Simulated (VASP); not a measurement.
# Al4N (C2/m) in VASP: a series of runs, part 2 of 2

VASP 6.6.1.

## 3. Single point, PBE, collinear spin, typed start

This run uses another cell than the first one, of 7.23 Å³/atom, 0.468 times its volume.

INCAR

```
SYSTEM = Al4N
PREC = Accurate
ENCUT = 520
EDIFF = 1E-6
ISMEAR = 0
SIGMA = 0.1
LREAL = .False.
LASPH = .True.
NELM = 150
ALGO = Normal
ISIF = 2
LWAVE = .False.
LCHARG = .False.
ISPIN = 2
MAGMOM = 0 0 0 0 1
LORBIT = 11
GGA = PE
NBANDS = 20
```

KPOINTS

```
regular mesh
0
Gamma
  6 6 4
  0 0 0
```

POSCAR

```
Al4N
1.0
    2.5612198000     -1.8118827100      0.0000000000
    2.5612198000      1.8118827100      0.0000000000
   -1.3305830400      0.0000000000      3.8959589700
Al N
4 1
Direct
    0.1575000000      0.1575000000      0.6550000000
    0.8425000000      0.8425000000      0.3450000000
    0.6637000000      0.6637000000      0.6749999800
    0.3363000000      0.3363000000      0.3250000200
    0.5000000000      0.5000000000      0.0000000000
```

Potentials or basis: VASP PAW PBE potentials, release 64 (Al, N).

Launch:

```sh
$ cat potpaw_PBE.64/Al/POTCAR potpaw_PBE.64/N/POTCAR > POTCAR
$ mpirun -np 1 vasp_std > vasp.out
```

OUTCAR:

```text
SYSTEM = Al4N
   PREC = Accurate
   ENCUT = 520
   EDIFF = 1E-6
   ISMEAR = 0
   LREAL = .False.
   LASPH = .True.
   NELM = 150
   ISIF = 2
   ISPIN = 2
   LORBIT = 11
   GGA = PE

 ion  position               nearest neighbor table
   1  0.157  0.157  0.655-   2 1.70   3 1.81   3 1.81   5 1.87   4 1.87   4 2.53   4 2.53   3 2.56
                             2 2.57   2 2.57   3 2.57   4 2.61   2 3.24   2 3.24
   2  0.843  0.843  0.345-   1 1.70   4 1.81   4 1.81   5 1.87   3 1.87   3 2.53   3 2.53   4 2.56
                             1 2.57   1 2.57   4 2.57   3 2.61   1 3.24   1 3.24
   3  0.664  0.664  0.675-   5 1.79   1 1.81   1 1.81   4 1.82   2 1.87   2 2.53   2 2.53   1 2.56
                             5 2.56   5 2.56   1 2.57   2 2.61   4 2.64   4 2.64   4 3.11   4 3.11
   4  0.336  0.336  0.325-   5 1.79   2 1.81   2 1.81   3 1.82   1 1.87   1 2.53   1 2.53   2 2.56
                             5 2.56   5 2.56   2 2.57   1 2.61   3 2.64   3 2.64   3 3.11   3 3.11
   5  0.500  0.500  0.000-   3 1.79   4 1.79   1 1.87   2 1.87   4 2.56   4 2.56   3 2.56   3 2.56

  LATTYP: Found a base centered monoclinic cell.
 ALAT       =     5.1224396000
 B/A-ratio  =     0.7074296044
 C/A-ratio  =     0.8037010233
 COS(beta)  =    -0.3231994522

  Lattice vectors:

 A1 = (   2.5612198000,  -1.8118827100,   0.0000000000)
 A2 = (   2.5612198000,   1.8118827100,   0.0000000000)
 A3 = (  -1.3305830400,   0.0000000000,   3.8959589700)

Analysis of symmetry for initial positions (statically):
=====================================================================
 Subroutine PRICEL returns:
 Original cell was already a primitive cell.

 Routine SETGRP: Setting up the symmetry group for a
 base centered monoclinic supercell.

 Subroutine GETGRP returns: Found  4 space group operations
 (whereof  4 operations were pure point group operations)
 out of a pool of  4 trial point group operations.

The static configuration has the point symmetry C_2h.

Analysis of symmetry for dynamics (positions and initial velocities):
=====================================================================
 Subroutine PRICEL returns:
 Original cell was already a primitive cell.

 Routine SETGRP: Setting up the symmetry group for a
[... 188 lines left out ...]
      1      -2.5431      1.00000
      2       5.1147      1.00000
      3       7.4417      1.00000
      4      11.4827      1.00000
      5      11.8234      1.00000
      6      14.4658      1.00000
[... 541 lines left out ...]
     19      30.7706      0.00000
     20      32.0340      0.00000

 [... further k-points ...]

 spin component 2

 k-point     1 :       0.0000    0.0000    0.0000
  band No.  band energies     occupation
      1      -2.5430      1.00000
      2       5.1148      1.00000
      3       7.4417      1.00000
      4      11.4827      1.00000
      5      11.8235      1.00000
      6      14.4658      1.00000
[... 541 lines left out ...]
     19      30.7706      0.00000
     20      32.0340      0.00000

 [... further k-points ...]

------------------------ aborting loop because EDIFF is reached ----------------------------------------

  FORCE on cell =-STRESS in cart. coord.  units (eV):
  Direction    XX          YY          ZZ          XY          YZ          ZX
  --------------------------------------------------------------------------------------
  -------------------------------------------------------------------------------------
  Total       61.7068872    108.8066069     67.1489897      0.0000000      0.0000000      4.5506587
  in kB     2734.1536711   4821.0823313   2975.2863106      0.0000000      0.0000000    201.6338962
  external PRESSURE =    3510.1741044 kB  Pullay stress =       0.0000000 kB

 VOLUME and BASIS-vectors are now :
 -----------------------------------------------------------------------------
  energy-cutoff  :      520.00
  volume of cell :       36.16
      direct lattice vectors                 reciprocal lattice vectors
     2.561219800 -1.811882710  0.000000000     0.195219481 -0.275956052  0.066673118
     2.561219800  1.811882710  0.000000000     0.195219481  0.275956052  0.066673118
    -1.330583040  0.000000000  3.895958970     0.000000000  0.000000000  0.256676214

 POSITION                                       TOTAL-FORCE (eV/Angst)
 -----------------------------------------------------------------------------------
     -0.06475      0.00000      2.55185         4.446746      0.000000     17.252328
      3.85660      0.00000      1.34411        -4.446746      0.000000    -17.252328
      2.50162      0.00000      2.62977         1.274228      0.000000     17.341264
      1.29024      0.00000      1.26619        -1.274228      0.000000    -17.341264
      2.56122      0.00000      0.00000         0.000000      0.000000      0.000000
 -----------------------------------------------------------------------------------
    total drift:                               -0.000000     -0.000000     -0.000000

  FREE ENERGIE OF THE ION-ELECTRON SYSTEM (eV)
  ---------------------------------------------------
  free  energy   TOTEN  =        12.2576582292 eV

  energy  without entropy=       12.2637841783  energy(sigma->0) =       12.26072120

 total charge

# of ion       s       p       d       tot
------------------------------------------
    1        0.654   0.844   0.000   1.498
    2        0.654   0.844   0.000   1.498
    3        0.657   0.824   0.000   1.481
    4        0.657   0.824   0.000   1.481
    5        1.321   2.585   0.000   3.906
--------------------------------------------------
tot          3.943   5.922   0.000   9.866

 magnetization (x)

# of ion       s       p       d       tot
------------------------------------------
    1        0.000   0.000   0.000   0.000
    2        0.000   0.000   0.000   0.000
    3        0.000  -0.000   0.000  -0.000
    4        0.000  -0.000   0.000  -0.000
    5       -0.000   0.000   0.000  -0.000
--------------------------------------------------
tot          0.000   0.000   0.000   0.000
```

It took 26 s on 1 thread of Intel Xeon Platinum 8488C (Sapphire Rapids), shared host; peak memory 0.18 GiB.

What came out:

- Free energy: 12.2577 eV
- Pressure: 351.0 GPa
- Largest force: 17.816 eV/Å
- Band gap on the k mesh: none (metal or under the smearing width)
- Net moment: 0.00 μB per cell
- Valence electrons inside the program's atomic spheres: Al 1.50, 1.48; N 3.91

Forces on the atoms (eV/Å):
```
Al    4.447   0.000  17.252
Al   -4.447   0.000 -17.252
Al    1.274   0.000  17.341
Al   -1.274   0.000 -17.341
N     0.000   0.000   0.000
```

Caveat: the k mesh is coarse (spacing up to 0.40 Å⁻¹), so the values aren't converged; the pressure on the cell as given is tens of GPa; forces of over 1 eV/Å show positions far from the minimum, so gaps and moduli don't describe the material at rest.
